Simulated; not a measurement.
Input deck for the program, then the block of the output on the nuclei.

The cell is a COD entry, relaxed with PBE at fixed cell and then changed (z stretched by 3 %, ions relaxed).

```yaml
crystal:
  lattice:
    - [5.1199999708, 0.0, 0.0]
    - [-2.5599999854, 4.4340500421, 0.0]
    - [0.0, 0.0, 4.2436]
  atoms:
    - { symbol: Co, position: [0.8377314529, 0.6754629059, 0.25], spin: 2.0 }
    - { symbol: Co, position: [0.1622685471, 0.8377314529, 0.75], spin: 2.0 }
    - { symbol: Co, position: [0.3245370941, 0.1622685471, 0.25], spin: 2.0 }
    - { symbol: Co, position: [0.1622685471, 0.3245370941, 0.75], spin: 2.0 }
    - { symbol: Co, position: [0.8377314529, 0.1622685471, 0.25], spin: 2.0 }
    - { symbol: Co, position: [0.6754629059, 0.8377314529, 0.75], spin: 2.0 }
    - { symbol: W, position: [0.3333333333, 0.6666666667, 0.25] }
    - { symbol: W, position: [0.6666666667, 0.3333333333, 0.75] }
magnetization:
  spin_polarized: true
kpoints:
  mp_grid: { grid: [11, 11, 11] }
scf:
  occupations: { method: fermi_dirac, width: 0.05 }
hamiltonian:
  xc: pbe
  pseudopotentials: { kind: paw }
output:
  forces: true
  stress: true
  populations: true
  efg: { quadrupole_moments_barn: { Co: 0.42 }, contact_densities: true }
relax:
  f_tol: 0.02
  max_steps: 60
```

```sh
dft run input.yaml --threads 1 --pin off --max-ram 3072MiB --backend cpu --events-out ev --progress --plain --runs-dir out
```

The run relaxes the ions first, and the block belongs to the relaxed positions.

Of the output, the block on the nuclei alone is shown; the set-up, the SCF iterations, energies, forces and stress are cut. One atom of each set with nearly equal values is shown.

```
--- PAW observables at the nuclei: V_zz in 10²¹ V/m², potentials from the cell's mean, atoms counted from 1 ---
  atom   1  Co V_zz =    +0.974483   η = 0.7940   by run symmetry: allowed   C_q = +9.8964 MHz
            electrostatic potential = -3396.248530 V   contact ρ = 114696.862238 e/Å³   contact ρ_s (e/Å³): all electrons -0.745887, valence +0.388350
  atom   7  W  V_zz =    -1.817183   η = 0.0000   by run symmetry: allowed
            electrostatic potential = -14814.344240 V   contact ρ = 8822137.674682 e/Å³   contact ρ_s (e/Å³): all electrons -2.356699, valence -2.291705
```

The relaxation (2 steps) took 2.9 min of wall time (2.9 min of CPU time) and 1.5 GiB at its peak, on 1 thread of Intel Xeon 6975P-C (Granite Rapids) (x86_64; 16 cores open to the job, memory cap 3.0 GiB, no GPU), a shared host with a load of 0.5 a core.

The run finds no gap above 0.1 eV (a metal, or nearly one), so the gradients can move by 10 % or more with the k-mesh. Without spin–orbit coupling the gradients at and beside W can be off by some per cent, at some sites by more. With these PAW files V_zz is typically within 2 to 3 % of all-electron values, but misses above 10 % occur on Co. At this changed cell the PBE pressure is -10 GPa. The run lost most of its start moments on Co; a state with other moments may lie lower. The magnetic order is the one that the run reached from its start moments, not necessarily the measured one (the real compound may not order at all).
